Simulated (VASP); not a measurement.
# B (Fm-3m) in VASP: notebook

The runs below take B through relaxation of cell and atoms, single point, with PBEsol.

Program: VASP 6.6.1. These are calculated values, not measurements. Logs are shortened: lines on timing, memory, paths and dates and some standing lists are left out, and cuts for length are marked.

## 1. Starting point

Symmetry: Fm-3m, No. 225, cubic system. Conventional cell: a = 3.085 Å, b = 3.085 Å, c = 3.085 Å, α = 90.00°, β = 90.00°, γ = 90.00°. B (site symmetry m-3m) is surrounded by 12 B at 2.18 Å.

The cell was built by a generator and needn't be a form met in nature.

## 2. Relaxation of cell and atoms, PBEsol

The input, INCAR:

```
SYSTEM = B
PREC = Accurate
ENCUT = 600
EDIFF = 1E-6
ISMEAR = 0
SIGMA = 0.1
LREAL = .FALSE.
LASPH = .TRUE.
NELM = 100
ALGO = Normal
ISIF = 3
LWAVE = .FALSE.
LCHARG = .FALSE.
GGA = PS
IBRION = 2
NSW = 90
EDIFFG = -0.04
```

The input, KPOINTS:

```
Automatic mesh
0
G
  10 10 10
  0 0 0
```

The input, POSCAR:

```
B
1.0
    0.0000000000      1.5425117484      1.5425117484
    1.5425117484      0.0000000000      1.5425117484
    1.5425117484      1.5425117484      0.0000000000
B
1
Direct
    0.0000000000      0.0000000000      0.0000000000
```

Potentials or basis: VASP PAW PBE potentials, release 64 (B).

Started as:

```
> cat potpaw_PBE.64/B/POTCAR > POTCAR
> mpirun -np 1 vasp_std > vasp.out
```

OUTCAR:

```text
SYSTEM = B
   PREC = Accurate
   ENCUT = 600
   EDIFF = 1E-6
   ISMEAR = 0
   LREAL = .FALSE.
   LASPH = .TRUE.
   NELM = 100
   ISIF = 3
   GGA = PS
   IBRION = 2
   NSW = 90
   EDIFFG = -0.04

 ion  position               nearest neighbor table
   1  0.000  0.000  0.000-

  LATTYP: Found a face centered cubic cell.
 ALAT       =     3.0850234968

  Lattice vectors:

 A1 = (   0.0000000000,   1.5425117484,   1.5425117484)
 A2 = (   1.5425117484,   0.0000000000,   1.5425117484)
 A3 = (   1.5425117484,   1.5425117484,   0.0000000000)

Analysis of symmetry for initial positions (statically):
=====================================================================
 Subroutine PRICEL returns:
 Original cell was already a primitive cell.

 Routine SETGRP: Setting up the symmetry group for a
 face centered cubic supercell.

 Subroutine GETGRP returns: Found 48 space group operations
 (whereof 48 operations were pure point group operations)
 out of a pool of 48 trial point group operations.

The static configuration has the point symmetry O_h .

Analysis of symmetry for dynamics (positions and initial velocities):
=====================================================================
 Subroutine PRICEL returns:
 Original cell was already a primitive cell.

 Routine SETGRP: Setting up the symmetry group for a
 face centered cubic supercell.

 Subroutine GETGRP returns: Found 48 space group operations
 (whereof 48 operations were pure point group operations)
 out of a pool of 48 trial point group operations.

The dynamic configuration has the point symmetry O_h .

 Subroutine INISYM returns: Found 48 space group operations
 (whereof 48 operations are pure point group operations),
 and found     1 'primitive' translations

----------------------------------------------------------------------------------------

                                     Primitive cell

  volume of cell :       7.3403

  direct lattice vectors                    reciprocal lattice vectors
     0.000000000  1.542511748  1.542511748    -0.324146640  0.324146640  0.324146640
     1.542511748  0.000000000  1.542511748     0.324146640 -0.324146640  0.324146640
     1.542511748  1.542511748  0.000000000     0.324146640  0.324146640 -0.324146640

  length of vectors
     2.181441035  2.181441035  2.181441035     0.561438449  0.561438449  0.561438449

  position of ions in fractional coordinates (direct lattice)
     0.000000000  0.000000000  0.000000000

  ion indices of the primitive-cell ions
   primitive index   ion index
                 1           1

[... 55 lines left out ...]
   total plane-waves  NPLWV =   5832
   dimension x,y,z NGX =    18 NGY =   18 NGZ =   18
   dimension x,y,z NGXF=    36 NGYF=   36 NGZF=   36
   ions per type =               1
   NGX,Y,Z   is equivalent  to a cutoff of  13.72, 13.72, 13.72 a.u.
   NGXF,Y,Z  is equivalent  to a cutoff of  27.44, 27.44, 27.44 a.u.
 SYSTEM =  B
   PREC   = accura    normal or accurate (medium, high low for compatibility)
   ISTART =      0    job   : 0-new  1-cont  2-samecut
   ICHARG =      2    charge: 1-file 2-atom 10-const
   ISPIN  =      1    spin polarized calculation?
   LNONCOLLINEAR =      F non collinear calculations
   LSORBIT =      F    spin-orbit coupling
   LASPH  =      T    aspherical Exc in radial PAW
   ENCUT  =  600.0 eV  44.10 Ry    6.64 a.u.   4.36  4.36  4.36*2*pi/ulx,y,z
   NELM   =    100;   NELMIN=  2; NELMDL= -5     # of ELM steps
   EDIFF  = 0.1E-05   stopping-criterion for ELM
   LREAL  =      F    real-space projection
   EDIFFG = -.4E-01   stopping-criterion for IOM
   NSW    =     90    number of steps for IOM
   IBRION =      2    ionic relax: 0-MD 1-quasi-New 2-CG
   NFREE  =      1    steps in history (QN), initial steepest desc. (CG)
   ISIF   =      3    stress and relaxation
   ISYM   =      2    0-nonsym 1-usesym 2-fastsym
   POTIM  = 0.5000    time-step for ionic-motion
   TEBEG  =    0.0;   TEEND  =   0.0 temperature during run
   PSTRESS=    0.0 pullay stress
   NELECT =       3.0000    total number of electrons
   NUPDOWN=      -1.0000    fix difference up-down
   EMIN   =  10.00;   EMAX   =-10.00  energy-range for DOS
   EFERMI =   0.00;   METHOD = LEGACY
   ISMEAR =     0;   SIGMA  =   0.10  broadening in eV -4-tet -1-fermi 0-gaus
   EFERMI_NEDOS =   21; number of points for ismear=-14 and -15
   IALGO  =     38    algorithm
   IMIX   =      4    mixing-type and parameters
     AMIX     =   0.40;   BMIX     =  1.00
     AMIX_MAG =   1.60;   BMIX_MAG =  1.00
  volume/ion in A,a.u.               =       7.34        49.53
  Fermi-wavevector in a.u.,A,eV,Ry     =   1.214908  2.295843 20.082223  1.476002
  Thomas-Fermi vector in A             =   2.350313
   LORBIT       =      0    0 simple, 1 ext, 2 COOP (PROOUT), +10 PAW based schemes
   GGA     = PS    functional components
   LHFCALC =     F    Hartree Fock is set to
   AEXX    =    0.0000 exact exchange contribution
   IVDW    =     0    specifies the selected vdW correction
   LEPSILON=     F    determine dielectric tensor
   LRPA    =     F    only Hartree local field effects (RPA)
 conjugate gradient relaxation of ions
 non-spin polarized calculation
 Gauss-broadening in eV      SIGMA  =   0.10
  energy-cutoff  :      600.00
  volume of cell :        7.34
 maximum number of plane-waves:       262
 NGX is ok and might be reduce to    18

--------------------------------------- Ionic step        1  -------------------------------------------

 number of electron       3.0000000 magnetization

 Free energy of the ion-electron system (eV)
  ---------------------------------------------------
  ext. energy  EPLUGINS =         0.00000000
  ---------------------------------------------------
  free energy    TOTEN  =        -5.50231587 eV

  energy without entropy =       -5.50122030  energy(sigma->0) =       -5.50176809

 E-fermi :   7.9882     XC(G=0): -12.1421

 val. band max:        7.7988362506   @ k =  -0.4000   0.4000   0.2000
 cond. band min:       8.0477582903   @ k =  -0.3000   0.2000   0.0000
 fundamental gap:      0.2489220397
 Fermi energy:         7.9881937638

 k-point     1 :       0.0000    0.0000    0.0000
  band No.  band energies     occupation
      1      -8.6935      2.00000
      2      21.0935      0.00000
      3      21.0935      0.00000
      4      21.0935      0.00000
      5      36.7483      0.00000
[... 253 lines left out ...]
--------------------------------------- Ionic step        3  -------------------------------------------

 number of electron       3.0000000 magnetization

 Free energy of the ion-electron system (eV)
  ---------------------------------------------------
  ext. energy  EPLUGINS =         0.00000000
  ---------------------------------------------------
  free energy    TOTEN  =        -5.74467540 eV

  energy without entropy =       -5.74304070  energy(sigma->0) =       -5.74385805

 E-fermi :  10.6704     XC(G=0): -13.0844

 val. band max:       10.5632309897   @ k =  -0.4000   0.5000   0.1000
 cond. band min:      10.7467951872   @ k =  -0.3000   0.2000   0.0000
 fundamental gap:      0.1835641974
 Fermi energy:        10.6703526990

 k-point     1 :       0.0000    0.0000    0.0000
  band No.  band energies     occupation
      1      -8.6328      2.00000
      2      26.8635      0.00000
      3      26.8635      0.00000
      4      26.8635      0.00000
      5      43.3905      0.00000
[... 212 lines left out ...]
  FREE ENERGIE OF THE ION-ELECTRON SYSTEM (eV)
  ---------------------------------------------------
  free  energy   TOTEN  =        -5.7446754012 eV

  energy  without entropy=       -5.7430406980  energy(sigma->0) =       -5.74385805

 reached required accuracy - stopping structural energy minimisation
```

Run time: 5.8 s. Hardware: 1 thread of AMD EPYC 7R43 (Zen 3), shared host; peak memory 0.08 GiB.

What came out:

* Free energy: -5.7447 eV
* Relaxed volume: 5.82 Å³/atom
* Relaxed cell: a = 2.019 Å, b = 2.019 Å, c = 2.019 Å, α = 60.00°, β = 60.00°, γ = 60.00°
* Space group after relaxing (to 0.05 Å): Fm-3m (No. 225)
* Energy gained by relaxing: 242.4 meV/atom
* Ionic steps: 3
* Pressure after relaxing: 0.4 GPa
* Band gap on the k mesh: none (metal or under the smearing width)

The path:
```
step  energy change (eV)  largest force (eV/Å)  pressure (GPa)  volume (Å³)
   1              0.0000                0.0000          -42.80         7.34
   2             -0.2181                0.0000           21.42         5.45
   3             -0.2424                0.0000            0.39         5.82
```

Final structure:
```yaml
crystal:
  lattice:
    - [0.00000, 1.42779, 1.42779]
    - [1.42779, 0.00000, 1.42779]
    - [1.42779, 1.42779, 0.00000]
  atoms:
    - { symbol: B, position: [0.00000, 0.00000, 0.00000] }
```

Caveat: the volume moved by over 15 % at a fixed basis, so the end points are rough; the PAW data sets were made with another functional, which shifts forces and pressure a little.

## 3. Single point, PBEsol

The input, INCAR:

```
PREC = Accurate ; ENCUT = 520
EDIFF = 1E-7 ; ISMEAR = 0
SIGMA = 0.1 ; LREAL = F
LASPH = T ; NELM = 100
ALGO = Normal ; ISIF = 2
LWAVE = F ; LCHARG = F
GGA = PS ; NBANDS = 8
```

The input, KPOINTS:

```
Automatic mesh
0
Gamma
  10 10 10
```

POSCAR is that of step 2.

Potentials or basis: VASP PAW PBE potentials, release 64 (B).

Started as:

```
> cat potpaw_PBE.64/B/POTCAR > POTCAR
> mpirun -np 1 vasp_std > vasp.out
```

Run time: 1.1 s. Hardware: 1 thread of Intel Xeon 6975P-C (Granite Rapids), shared host; peak memory 0.11 GiB.

The run converged. Its results:

* Free energy: -5.5017 eV
* Pressure: -42.8 GPa
* Band gap on the k mesh: none (metal or under the smearing width)

Levels at points of the mesh, in eV from the Fermi level:
```csv
k point,band 1,band 2,band 3,band 4
"(0.00, 0.00, 0.00)",-16.68,13.11,13.11,13.11
"(0.50, 0.00, 0.00)",-8.20,-5.41,10.73,10.73
"(0.50, 0.50, 0.00)",-5.88,-0.73,5.15,5.15
```

Caveat: the pressure on the cell as given is tens of GPa; the PAW data sets were made with another functional, which shifts forces and pressure a little.

## 4. Single point, PBEsol

This run uses another cell than the first one: it holds 8 atoms, not 1.

The input, INCAR:

```
  ALGO = Fast
  EDIFF = 1E-7
  ENCUT = 520
  GGA = PS
  ISIF = 2
  ISMEAR = 0
  LASPH = True
  LCHARG = False
  LREAL = False
  LWAVE = False
  NBANDS = 22
  NELM = 100
  PREC = Accurate
  SIGMA = 0.1
```

The input, KPOINTS:

```
k-points
0
Gamma
  8 8 8
```

The input, POSCAR:

```
B
1.0
    0.0292769665      2.2398418936      2.1042296398
    3.1903493481     -0.8422515258      2.9796880660
    3.1615102234      3.0885874420     -0.8296613938
B
8
Direct
    0.1089418928     -0.1767438673      0.1084443290
   -0.0184953447     -0.0508488346      0.4830873424
   -0.1089614258      0.6767285270      0.8915675726
    0.0185068258      0.5508721847      0.5169082812
    0.5184577507      0.0508546992      1.0169057652
    0.3910746040      0.1767325949      0.3915550843
    0.4815274271      0.4491191401      0.9831016292
    0.6089482702      0.3232855560      0.6084299962
```

Started as:

```
> cat potpaw_PBE.64/B/POTCAR > POTCAR
> mpirun -np 1 vasp_std > vasp.out
```

Wall time 1.9 min (1 thread of Intel Xeon 6975P-C (Granite Rapids), shared host); peak memory 0.32 GiB.

Results (log left out):

| Item | Value |
| --- | --- |
| Free energy | -54.6409 eV |
| Pressure | 0.4 GPa |
| Largest force | 0.009 eV/Å |
| Band gap on the k mesh | none (metal or under the smearing width) |

Forces on the atoms (eV/Å):
```
B    0.000 -0.008 -0.004
B    0.002  0.001 -0.004
B   -0.001  0.008  0.005
B   -0.003 -0.001  0.003
B   -0.001  0.000  0.005
B   -0.001  0.007  0.004
B    0.003  0.000 -0.004
B    0.001 -0.007 -0.005
```

Stress tensor (GPa, compression positive):
```
 0.47  0.01  0.14
 0.01  0.26 -0.03
 0.14 -0.03  0.38
```

Levels at points of the mesh, in eV from the Fermi level:
```csv
k point,band 9,band 10,band 11,band 12,band 13,band 14,band 15,band 16
"(0.00, 0.00, 0.00)",-4.16,-3.43,-3.21,-2.99,0.11,2.01,2.81,3.47
"(0.50, 0.00, 0.00)",-5.30,-5.30,-2.53,-2.53,3.49,3.49,4.22,4.22
"(0.00, 0.50, 0.00)",-4.02,-4.02,-1.28,-1.28,1.57,1.57,3.75,3.75
"(0.50, 0.50, 0.00)",-4.96,-4.57,-3.47,-3.47,1.42,2.03,2.80,2.96
"(0.00, 0.00, 0.50)",-3.28,-3.28,-1.48,-1.48,2.46,2.46,3.49,3.49
"(0.50, 0.00, 0.50)",-4.73,-4.72,-4.29,-2.05,0.53,1.77,1.86,1.90
"(0.00, 0.50, 0.50)",-3.69,-1.97,-1.09,-1.03,0.51,1.75,2.17,2.19
"(0.50, 0.50, 0.50)",-6.04,-6.04,-2.85,-2.85,3.58,3.58,4.52,4.52
```

Caveat: the PAW data sets were made with another functional, which shifts forces and pressure a little.

## 5. The runs side by side

| task | cell | k mesh | cutoff (eV) | gap on the mesh (eV) | pressure (GPa) |
| --- | --- | --- | --- | --- | --- |
| relaxation of cell and atoms | relaxed | 10 × 10 × 10 | 600 | none | 0.4 |
| single point | as given | 10 × 10 × 10 | 520 | none | -42.8 |
| single point | fcc type (Fm-3m, No. 225); cell x8, atoms moved at random (sigma 0.05 Å) and cell strained at random (1.5 %), then relaxed without symmetry | 8 × 8 × 8 | 520 | none | 0.4 |

Alike in all rows: level PBEsol; potentials or basis VASP PAW PBE potentials, release 64 (B); no spin polarisation; smearing gaussian 0.1 eV.

Caveats: the PAW data sets were made with another functional, which shifts forces and pressure a little; the volume moved by over 15 % at a fixed basis, so the end points are rough (some runs); the pressure on the cell as given is tens of GPa (some runs).

Total energies depend on the potentials used, so only differences within one code and one set of settings carry meaning.
